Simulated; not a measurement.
**Vibrational response of SnGe at 1.7 GPa**

Theory: DFT PBE, scalar-relativistic, plane waves, PAW. Cutoff 420 eV, 12×12×12 k-points (Γ-centred), Fermi-Dirac smearing of 0.15 eV. No spin polarisation. Phonons by linear response, acoustic sum rule imposed.

The cell is fixed (symmetry leaves no force on the atoms) and stands under 1.7 GPa:
```yaml
crystal:
  lattice:
    - [0.00000, 3.07380, 3.07380]
    - [3.07380, 0.00000, 3.07380]
    - [3.07380, 3.07380, 0.00000]
  atoms:
    - { symbol: Ge, position: [0.00000, 0.00000, 0.00000] }
    - { symbol: Sn, position: [0.25000, 0.25000, 0.25000] }
```

The cell is the ideal cubic zincblende prototype; whether it is the stable structure of this composition wasn't checked. In a metal, frequencies and elastic constants depend on the k mesh and the smearing, soft modes and shear constants most.

(1) Is this structure stable against zone-centre distortions?

(2) List the optical modes at Γ (i marks imaginary ones).

## Answers

(1) Yes, at Γ: no optical mode is imaginary. Strains and other wave vectors aren't tested by this run.

(2)
```csv
frequency (meV),degeneracy
28.0,3
```

Cost: 1 run of about 1.7 core-minutes, on Arm Neoverse N1 (shared hosts).